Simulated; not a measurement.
Method: DFT PBE, scalar-relativistic, plane waves, PAW. All cells share a 420 eV cutoff and Γ-centred k meshes spaced at most about 0.3 Å⁻¹ (2π included). No spin polarisation.

Temperature and zero-point effects are left out.

Two forms of ScAl2As3 were relaxed alike.

A.

Space group Imm2 (No. 44). a = 4.094 Å, b = 12.497 Å, c = 5.920 Å, α = 90.00°, β = 90.00°, γ = 90.00°
| atom | site | symmetry | x | y | z |
| --- | --- | --- | --- | --- | --- |
| Sc | 2a | mm2 | 0.0000 | 0.0000 | 0.0009 |
| Al | 4d | m.. | 0.0000 | 0.3304 | 0.0020 |
| As | 4d | m.. | 0.5000 | 0.3259 | 0.7612 |
| As | 2b | mm2 | 0.5000 | 0.0000 | 0.7227 |

B.

Space group Cmc2_1 (No. 36). a = 12.580 Å, b = 7.287 Å, c = 6.573 Å, α = 90.00°, β = 90.00°, γ = 90.00°
```csv
atom,site,symmetry,x,y,z
Sc,4a,m..,0.5000,0.6681,0.5125
Al,8b,1,0.3307,0.1642,0.4960
As,8b,1,0.6765,0.8436,0.6199
As,4a,m..,0.5000,0.3129,0.6059
```

Task: Which form is favoured at zero pressure, and by what margin per atom?

Result: B is lower, by 14 meV/atom. A has Sc and Al ordered on zinc blende sites, space group Imm2 (No. 44), 25.2 Å³/atom and a gap of 1.37 eV on its mesh; B has Sc and Al ordered on wurtzite sites, space group Cmc2_1 (No. 36), 25.1 Å³/atom and a gap of 1.51 eV. Counting As atoms around Al and Sc (those within 1.25 times the shortest such distance or 1.15 times the sum of covalent radii), A and B both have Sc 4, Al 4. Both come from invented guesses. The lowest form computed isn't among them: it has space group P3m1 (No. 156), 23.3 Å³/atom and lies 32 meV/atom below the best shown.

Kohn–Sham gaps at this level usually fall short of measured ones. Cells relaxed within their symmetry can be saddle points. Some structure types and database cells were kept out of the candidates from the start, so a known form may be missing.
